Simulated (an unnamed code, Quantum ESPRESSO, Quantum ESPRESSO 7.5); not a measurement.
# Gate doping of blue phosphorene, 2 layers, AB stacking

Wanted: induced charge and band edges of blue phosphorene, 2 layers, AB stacking beside a charged plate.

Program: Quantum ESPRESSO 7.5. Level of theory: plane-wave DFT, LDA, GBRV ultrasoft pseudopotentials (geometry by the unnamed code with PAW datasets; geometry under PBE-D3(BJ)). Results are calculated unless marked as measured.

**1. The structure**

The cell holds 4 atoms: 4 P. Its edges and angles: a = 3.280 Å, b = 3.280 Å, c = 27.780 Å, α = 90.0°, β = 90.0°, γ = 120.0°. It derives from P. Vacuum lies along c.

As a file:

```cif
data_structure
_symmetry_space_group_name_H-M 'P 1'
_symmetry_Int_Tables_number 1
_cell_length_a 3.2800
_cell_length_b 3.2800
_cell_length_c 27.7800
_cell_angle_alpha 90.000
_cell_angle_beta 90.000
_cell_angle_gamma 120.000
_cell_volume 258.83
loop_
_atom_site_label
_atom_site_type_symbol
_atom_site_fract_x
_atom_site_fract_y
_atom_site_fract_z
_atom_site_occupancy
P1 P 0.66667 0.33333 0.39597 1
P2 P 0.33333 0.66667 0.44060 1
P3 P 0.00000 0.00000 0.55940 1
P4 P 0.66667 0.33333 0.60403 1
```

**2. Geometry from the unnamed code**

A relaxation in the unnamed code fixes the structure of this slab for the runs on it.

Contents of input.yaml:

```yaml
crystal:
  lattice:
    - [3.28, 0.0, 0.0]
    - [-1.64, 2.8405633244, 0.0]
    - [0.0, 0.0, 27.78]
  atoms:
    - { symbol: P, position: [0.6666666667, 0.3333333333, 0.3959683225] }
    - { symbol: P, position: [0.3333333333, 0.6666666667, 0.4406047516] }
    - { symbol: P, position: [0.0, 0.0, 0.5593952484] }
    - { symbol: P, position: [0.6666666667, 0.3333333333, 0.6040316775] }
kpoints:
  mp_grid: { grid: [12, 12, 1] }
hamiltonian:
  xc: pbe
  dispersion: d3bj
scf:
  occupations: { method: fermi_dirac, width: 0.05 }
  convergence: { dr2_threshold: 1.0e-08 }
efield:
  axis: 3
  dipole_correction: true
  ramp_position: 0.97
  ramp_width: 0.04
relax:
  f_tol: 0.01
  cell: { fix: [c, alpha, beta] }
output:
  write_potential: true
  write_density: true
  volumetric_format: npy
```

Launch:

```sh
dft run input.yaml --threads 4 --pin off --max-ram 8192MiB --backend cpu --events-out ev --progress --plain --runs-dir out
```

Numbers of over 12 decimals in the logs are rounded to 6 here.

Log:

```text
Warning: relax.cell: scf.convergence.dr2_threshold = 1e-8 eV is looser than the 4e-10 eV advised for a relaxation that steers and ends on the stress (1e-10 eV for each atom of the cell: 4). What an SCF threshold leaves in a stress goes as its square root, and in the free energy as the threshold itself, and one threshold admits the most on a small cell: [figures from the program's tests cut] Set scf.convergence.dr2_threshold to 4e-10 eV or tighter. The threshold is an SCF's pass mark: one that does not reach it within its budget of iterations ends unconverged, or closes short of it on a stop that the run arms, and scf.convergence.dr2_threshold's page says what that costs each kind of run
Engine: dft, x86_64-unknown-linux-gnu
Pseudopotentials: kind: paw
Pseudopotential: P, paw, valence charge 5, recommended cutoff 420 eV (normal), P.paw
Functional definition: PBE
  parameter kappa = 0.804
  parameter beta = 0.066725
  exchange = pbe_x(kappa = kappa, mu = beta*pi^2/3)
  correlation = pbe_c(beta = beta)
Crystal: 4 atoms, lattice volume = 258.828 Å³
Basis set: ecut = 420 eV, 5169 PW (Γ), exchange–correlation on 48×48×384 points (8 copies of the dense FFT grid, shifted against one another)
Bands: 14, of which v1, the nominal top of the filled ones, is band 10 counted from 1 (9 counted from 0)
Symmetry: 6 space group operations
k-points: 19 of 144 (time reversal used)
Non-local potential: P, projectors of the file, l = 0: 2, l = 1: 2, l = 2: 2
PAW form: soft (Blöchl's): semilocal exchange-correlation on the pseudo side does not see the compensation charge
PAW one-centre angular grid: P, 110 points (default); XC on 64 Gauss nodes
Initial density: superposition of atomic densities (neutral atoms: chi_scale 0, normalization atom), corrected by the library's trained network
Initial wavefunctions: pseudopotential atomic-orbital guess
Functional: x = pbe(κ = 0.804, μ = 0.219515), c = pbe(β = 0.066725)
SCF iter   1: F=—  HF=-3023.641641 eV  |F-HF|=—  |Δ(HF+E_count)|=         —  Δρ=1.29e-3  dr2=2.50e-2  ethr=1.77e-3  p=0.000 e·Å  D=3.46e-7 V/Å  ΔV_dip=-0.00 eV  dr2_dipole=2.57e-9  V_vac-E_F(+/−)=4.81/4.81 eV  ⟨swp⟩=9.8  Hψ=2370  notcnv=0
efield: sawtooth ramp at fractional position 0.9700 (set: `efield.ramp_position`, or a place that a band, a saddle search or an elastic batch's reference lends), width 0.0400; the density the first Hamiltonian is built on has a dipole p = 0.000 e·Å; the dipole correction subtracts the counter field D = 3.46e-7 V/Å, which shifts the + side's vacuum level by -0.00 eV against the − side's; the planar-averaged density in the ramp window peaks in size at 2.1e-6 e/Å³
preconditioner: auto → none  [insulator: Δε(μ)=1.126 eV  Ē_g=8.757 eV  σ=0.050 eV  W_gap=1.00  n_scr=14 (ndim 8)  ℏωp=10.3 eV  f_vac=0.640  D(μ)=0.00/eV (n_scr^D=0)  ε∞_Penn≈2.4]
SCF iter   2: F=—  HF=-3023.656838 eV  |F-HF|=—  |Δ(HF+E_count)|=   1.52e-2  Δρ=2.50e-3  dr2=1.34e-1  ethr=1.25e-4  p=0.000 e·Å  D=3.03e-5 V/Å  ΔV_dip=-0.00 eV  dr2_dipole=6.71e-8  V_vac-E_F(+/−)=5.17/5.17 eV  ⟨swp⟩=4.3  Hψ=782  notcnv=0
SCF iter   3: F=—  HF=-3023.639343 eV  |F-HF|=—  |Δ(HF+E_count)|=   1.75e-2  Δρ=5.44e-4  dr2=2.19e-3  ethr=1.25e-4  p=-0.000 e·Å  D=-1.75e-5 V/Å  ΔV_dip=0.00 eV  dr2_dipole=8.80e-9  V_vac-E_F(+/−)=4.96/4.96 eV  ⟨swp⟩=3.0  Hψ=500  notcnv=0
SCF iter   4: F=—  HF=-3023.639282 eV  |F-HF|=—  |Δ(HF+E_count)|=   6.05e-5  Δρ=1.47e-4  dr2=4.63e-5  ethr=1.09e-5  p=0.000 e·Å  D=4.51e-5 V/Å  ΔV_dip=-0.00 eV  dr2_dipole=8.87e-8  V_vac-E_F(+/−)=4.99/4.99 eV  ⟨swp⟩=2.4  Hψ=414  notcnv=0
SCF iter   5: F=—  HF=-3023.639311 eV  |F-HF|=—  |Δ(HF+E_count)|=   2.83e-5  Δρ=6.16e-5  dr2=8.00e-6  ethr=2.32e-7  p=-0.000 e·Å  D=-1.38e-4 V/Å  ΔV_dip=0.00 eV  dr2_dipole=9.48e-7  V_vac-E_F(+/−)=5.00/4.99 eV  ⟨swp⟩=2.1  Hψ=460  notcnv=0
SCF iter   6: F=—  HF=-3023.639337 eV  |F-HF|=—  |Δ(HF+E_count)|=   2.65e-5  Δρ=5.82e-5  dr2=8.77e-5  ethr=4.00e-8  p=0.001 e·Å  D=7.66e-4 V/Å  ΔV_dip=-0.02 eV  dr2_dipole=2.86e-5  V_vac-E_F(+/−)=4.98/5.01 eV  ⟨swp⟩=3.0  Hψ=524  notcnv=0  recentre
SCF iter   7: F=—  HF=-3023.639324 eV  |F-HF|=—  |Δ(HF+E_count)|=   1.30e-5  Δρ=1.01e-5  dr2=5.39e-7  ethr=4.00e-8  p=-0.000 e·Å  D=-3.53e-5 V/Å  ΔV_dip=0.00 eV  dr2_dipole=6.20e-8  V_vac-E_F(+/−)=5.00/4.99 eV  ⟨swp⟩=2.6  Hψ=410  notcnv=0
SCF iter   8: F=—  HF=-3023.639324 eV  |F-HF|=—  |Δ(HF+E_count)|=   1.25e-7  Δρ=4.46e-6  dr2=7.98e-8  ethr=2.70e-9  p=0.000 e·Å  D=2.43e-6 V/Å  ΔV_dip=-0.00 eV  dr2_dipole=6.62e-11  V_vac-E_F(+/−)=4.99/4.99 eV  ⟨swp⟩=2.5  Hψ=500  notcnv=0
SCF iter   9: F=-3023.639324 eV  HF=-3023.639324 eV  |F-HF|=7.80e-10  |Δ(HF+E_count)|=   4.21e-9  Δρ=6.42e-7  dr2=1.77e-9  ethr=5.00e-11  p=-0.000 e·Å  D=-1.08e-6 V/Å  ΔV_dip=0.00 eV  dr2_dipole=2.25e-11  V_vac-E_F(+/−)=4.99/4.99 eV  ⟨swp⟩=8.8  Hψ=2174  notcnv=0
SCF 1 converged in 9 iterations: F = -3023.639324 eV  dr2 = 1.77e-9
  greatest PAW one-centre occupation: 0.819 electrons in one spin orbital (limit 2), on the P atom at site 1 (counted from 0), in its partial waves of l = 0
relax step   1: F+E_penalty+E_count = -3023.63932444 eV  Δ(F+E_penalty+E_count) = +0.000e0 eV  max|allowed force component| = 3.860e-2 eV/Å  Δτ_max = 0.0000 Å  P = -0.311 GPa  Ω = 258.828 Å³  fix = [c, alpha, beta]  reactions: c -0.066 GPa  (9 SCF iters, accepted)
Crystal: 4 atoms, lattice volume = 254.992 Å³
Basis set: ecut = 420 eV, 5073 PW (Γ), exchange–correlation on 48×48×384 points (8 copies of the dense FFT grid, shifted against one another)
Initial density: handed on by an earlier stage of this run
Initial wavefunctions: those handed on with the density
iter 1 solved again at ethr=1.76e-5 eV; its pass at ethr=3.10e-3 eV (dr2=3.53e-3 eV) is discarded
SCF iter   1: F=—  HF=-3023.642799 eV  |F-HF|=—  |Δ(HF+E_count)|=         —  Δρ=9.63e-4  dr2=3.44e-3  ethr=1.76e-5  p=-0.000 e·Å  D=-1.08e-6 V/Å  ΔV_dip=0.00 eV  dr2_dipole=2.85e-11  V_vac-E_F(+/−)=5.03/5.03 eV  ⟨swp⟩=2.0  Hψ=2562  notcnv=0
efield: sawtooth ramp at fractional position 0.9700 (set: `efield.ramp_position`, or a place that a band, a saddle search or an elastic batch's reference lends), width 0.0400; the density the first Hamiltonian is built on has a dipole p = -0.000 e·Å; the dipole correction subtracts the counter field D = -1.08e-6 V/Å, which shifts the + side's vacuum level by +0.00 eV against the − side's; the planar-averaged density in the ramp window peaks in size at 7.1e-8 e/Å³
[...]
SCF iter   8: F=—  HF=-3023.644216 eV  |F-HF|=—  |Δ(HF+E_count)|=   2.44e-7  Δρ=4.37e-6  dr2=3.55e-7  ethr=9.62e-9  p=0.000 e·Å  D=4.74e-5 V/Å  ΔV_dip=-0.00 eV  dr2_dipole=1.07e-7  V_vac-E_F(+/−)=5.01/5.01 eV  ⟨swp⟩=1.6  Hψ=283  notcnv=0
SCF iter   9: F=—  HF=-3023.644216 eV  |F-HF|=—  |Δ(HF+E_count)|=   4.85e-8  Δρ=9.64e-7  dr2=1.51e-8  ethr=1.78e-9  p=0.000 e·Å  D=1.07e-5 V/Å  ΔV_dip=-0.00 eV  dr2_dipole=4.59e-9  V_vac-E_F(+/−)=5.01/5.01 eV  ⟨swp⟩=2.2  Hψ=344  notcnv=0
SCF iter  10: F=-3023.644216 eV  HF=-3023.644216 eV  |F-HF|=5.23e-10  |Δ(HF+E_count)|=   2.43e-9  Δρ=2.68e-7  dr2=5.53e-10  ethr=5.00e-11  p=0.000 e·Å  D=2.21e-6 V/Å  ΔV_dip=-0.00 eV  dr2_dipole=1.46e-10  V_vac-E_F(+/−)=5.01/5.01 eV  ⟨swp⟩=10.5  Hψ=1899  notcnv=0
SCF 3 converged in 10 iterations: F = -3023.644216 eV  dr2 = 5.53e-10
relax step   3: F+E_penalty+E_count = -3023.64421591 eV  Δ(F+E_penalty+E_count) = -2.475e-3 eV  max|allowed force component| = 2.291e-2 eV/Å  Δτ_max = 0.0470 Å  P = -0.027 GPa  Ω = 255.196 Å³  energy of the carried Pulay correction = +1.404e-4 eV  fix = [c, alpha, beta]  reactions: c -0.043 GPa  (10 SCF iters, accepted)
[...]
relax step   4: F+E_penalty+E_count = -3023.64427343 eV  Δ(F+E_penalty+E_count) = -5.752e-5 eV  max|allowed force component| = 1.134e-3 eV/Å  Δτ_max = 0.0110 Å  P = -0.005 GPa  Ω = 255.265 Å³  energy of the carried Pulay correction = +1.377e-4 eV  fix = [c, alpha, beta]  reactions: c +0.001 GPa  (7 SCF iters, accepted)
Initial wavefunctions: pseudopotential atomic-orbital guess (no wavefunctions were taken with the density)
iter 1 solved again at ethr=1.25e-6 eV; its pass at ethr=3.10e-3 eV (dr2=2.51e-4 eV) is discarded
SCF iter   1: F=—  HF=-3023.644148 eV  |F-HF|=—  |Δ(HF+E_count)|=         —  Δρ=5.65e-6  dr2=1.04e-8  ethr=1.25e-6  p=0.000 e·Å  D=2.76e-6 V/Å  ΔV_dip=-0.00 eV  dr2_dipole=3.67e-10  V_vac-E_F(+/−)=5.01/5.01 eV  ⟨swp⟩=3.6  Hψ=3325  notcnv=0
efield: sawtooth ramp at fractional position 0.9700 (set: `efield.ramp_position`, or a place that a band, a saddle search or an elastic batch's reference lends), width 0.0400; the density the first Hamiltonian is built on has a dipole p = 0.000 e·Å; the dipole correction subtracts the counter field D = 2.76e-6 V/Å, which shifts the + side's vacuum level by -0.00 eV against the − side's; the planar-averaged density in the ramp window peaks in size at 5.7e-8 e/Å³
eigensolver tolerance schedule: the retry pair's looser diagonalisation over-reported the residual by 24016.25 of it (diagonalisation noise at an unbounded share of the residual, at the tolerance the schedule requests for it); recorded, not acted on — ethr = c·dr2/N_el stays at c = 1.0e-1
preconditioner: auto → none  [insulator: Δε(μ)=1.208 eV  Ē_g=8.813 eV  σ=0.050 eV  W_gap=1.00  n_scr=14 (ndim 8)  ℏωp=10.4 eV  f_vac=0.634  D(μ)=0.00/eV (n_scr^D=0)  ε∞_Penn≈2.4]
SCF iter   2: F=—  HF=-3023.644151 eV  |F-HF|=—  |Δ(HF+E_count)|=   3.15e-6  Δρ=2.95e-6  dr2=2.00e-8  ethr=5.22e-11  p=-0.000 e·Å  D=-8.64e-6 V/Å  ΔV_dip=0.00 eV  dr2_dipole=3.54e-9  V_vac-E_F(+/−)=5.01/5.01 eV  ⟨swp⟩=4.2  Hψ=806  notcnv=0
SCF iter   3: F=—  HF=-3023.644151 eV  |F-HF|=—  |Δ(HF+E_count)|=   1.05e-8  Δρ=2.26e-6  dr2=2.53e-8  ethr=5.22e-11  p=0.000 e·Å  D=1.10e-5 V/Å  ΔV_dip=-0.00 eV  dr2_dipole=5.67e-9  V_vac-E_F(+/−)=5.01/5.01 eV  ⟨swp⟩=2.2  Hψ=367  notcnv=0
SCF iter   4: F=-3023.644151 eV  HF=-3023.644151 eV  |F-HF|=4.55e-10  |Δ(HF+E_count)|=   6.77e-9  Δρ=5.24e-7  dr2=1.14e-9  ethr=5.00e-11  p=-0.000 e·Å  D=-1.10e-6 V/Å  ΔV_dip=0.00 eV  dr2_dipole=5.91e-11  V_vac-E_F(+/−)=5.01/5.01 eV  ⟨swp⟩=10.1  Hψ=2243  notcnv=0
SCF 5 converged in 4 iterations: F = -3023.644151 eV  dr2 = 1.14e-9
relax step   5: F+E_penalty+E_count = -3023.64415115 eV  Δ(F+E_penalty+E_count) = +1.223e-4 eV  max|allowed force component| = 1.177e-3 eV/Å  Δτ_max = 0.0000 Å  P = -0.006 GPa  Ω = 255.265 Å³  fix = [c, alpha, beta]  reactions: c +0.001 GPa  stress off target by 9.60e-3 GPa on what of the cell is left free  SCF on the basis re-selected at this cell (its energy is not comparable with the rows above)  (4 SCF iters)
basis re-selected at this cell: Δ(F+E_penalty+E_count) = +1.223e-4 eV, ΔP = -0.001 GPa vs the last step (what re-selecting the basis moved, of the pressure what is left beyond the Pulay correction that the steps carried, after the strain that the cell walked since its last selection, with what the two solves' SCF thresholds leave and, on support functions, any second-order correction that the steps lacked; it is no m [...]
WARN: The input density's exchange-correlation potential varies sharply where the density is thin. Do not read a vacuum level from v_tot or v_xc, or from such a field of the output density. On a cell that repeats whose density bears no net charge and no dipole along the vacuum's axis use v_es (v_loc + v_h of the components); under efield.dipole_correction with no amplitude use v_es + v_field, which holds any external [...]
SCF converged after 4 iterations
Free energy (F): -3023.644151 eV
Harris-Foulkes:  -3023.644151 eV  (|F-HF|=4.55e-10)
Internal energy: -3023.644150 eV  (E = F + TS)
E sigma→0 (E₀):  -3023.644150 eV
Entropy (-TS):   -0.000002 eV (-0.000 meV/atom)
Fermi energy:    -1.291810 eV
Dipole field:    D = 0.000008 V/Å  (p = 0.000011 e·Å, saw-weighted, corrected)
Work function:   Φ+ = 5.0055 eV   Φ− = 5.0057 eV
Levels:          The Fermi level and band energies are counted from a zero that moves with the ramp; work functions are not
--- Per-component energies (eV) ---
  E_band       = -154.202944
  E_kinetic    = 278.830478
  E_local      = -9193.259814  (includes V_loc(G=0)·N_el)
  E_nonlocal   = 136.135499
  E_hartree    = 4447.555516
  E_xc         = -244.345259
  E_vxc        = -240.838244  (∫ρ·V_xc dr)
  E_paw        = -2277.388276  (= ΣΔE_a)
  E_vpaw       = -30.180197  (= ΣTr[D̂ρ^β])
  E_aug_tail   = 0.000013  (compensation charges beyond the density's cutoff)
  E_efield     = 0.000000  (sawtooth field / dipole correction)
  E_vefield    = -0.000045  (∫n·V_field dr)
  E_ewald      = 3829.889480
  E_disp       = -1.061787  (pairwise vdW)
  E_smearing   = -0.000002  (= −TS)
  E_closure    = -0.000000  (closes the sum)
  Σ components = -3023.644151   (vs F -3023.644151, Δ=0.00e0)
--- Forces (eV/Å), atoms counted from 1 ---
  atom   1  P      0.00000000     0.00000000    -0.00117774
  atom   2  P     -0.00000000    -0.00000000     0.00109325
  atom   3  P      0.00000000     0.00000000    -0.00109292
  atom   4  P     -0.00000000    -0.00000000     0.00117527
  max |Σ_I F_I| component: 2.15e-6 eV/Å
--- Stress (GPa, compression-positive) ---
       -0.009601      -0.000000       0.000000
       -0.000000      -0.009601       0.000000
        0.000000       0.000000       0.000546
  P = ⅓ Tr σ = -0.0062 GPa (-0.062 kbar)
--- Band table (eV; the first three rows and the last of 19) ---
  k-point 0: bands = [... 6 lower, -2.5390, -2.5352, -2.5352, -2.0600, 1.4478, 1.4478, 1.4559, 1.5395]
  k-point 1: bands = [... 6 lower, -3.3910, -2.8043, -2.7810, -2.0081, 1.1428, 1.2376, 1.7690, 1.8721]
  k-point 2: bands = [... 6 lower, -3.3598, -3.3243, -3.2892, -1.9290, 0.4885, 0.5421, 2.3967, 2.5377]
  k-point 18: bands = [... 6 lower, -4.3214, -4.2919, -4.2919, -4.1272, -0.3429, -0.3429, 2.3635, 3.0536]
--- Relaxed structure (4 steps of the walk, 4 accepted, 1 SCFs on fresh bases) ---
  F+E_penalty+E_count = -3023.64415115 eV   max|allowed force component| = 1.177e-3 eV/Å   (the final SCF, on the basis selected at the relaxed cell)
  cell:  # Å, volume = 255.2647 Å³
    - [3.257346, 0, 0]
    - [-1.628673, 2.820945, 0]
    - [0, 0, 27.78]
  atoms:
    - { symbol: P, position: [0.666667, 0.333333, 0.395301] }
    - { symbol: P, position: [0.333333, 0.666667, 0.440040] }
    - { symbol: P, position: [-2.312964634743451e-17, -1.850371707600893e-17, 0.559960] }
    - { symbol: P, position: [0.666667, 0.333333, 0.604699] }
```

It took 5.9 s on 4 threads of Intel Xeon Platinum 8488C (Sapphire Rapids), shared host; peak memory 0.58 GiB.

The steps of the relaxation:

```
step  energy less that of the first step (eV)  largest force component (eV/Å)  pressure (GPa)  volume (Å³)
   1                                   0.0000                          0.0386           -0.31       258.83
   2                                  -0.0024                          0.1928           -0.10       254.99
   3                                  -0.0049                          0.0229           -0.03       255.20
   4                                  -0.0049                          0.0011           -0.01       255.26
  5*                                  -0.0048                          0.0012           -0.01       255.26
```

Relaxation steps marked * repeat the geometry before them on a plane-wave basis chosen anew for their cell, so energy and pressure can jump there.

Forces are held to the 6 operations that the run works with; a distortion that breaks them can't arise in this run.

```
cell as run  before  after  change
      a (Å)   3.280  3.257  -0.7 %
      b (Å)   3.280  3.257  -0.7 %
```

The atoms that moved most (Å, along periodic axes as changes of fractional coordinates times the final cell, across vacuum about the mean position):

```
atom     dx     dy      dz  length
  P4  0.000  0.000   0.019   0.019
  P1  0.000  0.000  -0.019   0.019
  P2  0.000  0.000  -0.016   0.016
  P3  0.000  0.000   0.016   0.016
```

Numbers from this step:

* free energy: -3023.6442 eV
* Fermi energy: -1.292 eV
* gap by band count: 1.208 eV
* symmetry operations: 6
* dipole along the normal: 1.14e-5 e·Å
* vacuum level at the upper face over a Fermi level inside the gap: 5.005 eV
* vacuum level at the lower face over a Fermi level inside the gap: 5.006 eV

[end of part 1 of 8]

[Logs are printed without paths, hosts, clocks, repeated set-up lines and the standing remarks that a program may print on its own settings, such as how far it seeks lower states.]

[Hosts, paths, dates, database ids (printed as entryN), source tags and the programs' standing remarks are cut or masked in the printed files.]

[Maps of the electrostatic potential energy from the unnamed code leave out the sawtooth potential of an applied field or a dipole correction, so their vacuum need not be flat; planar profiles and work functions include it.]
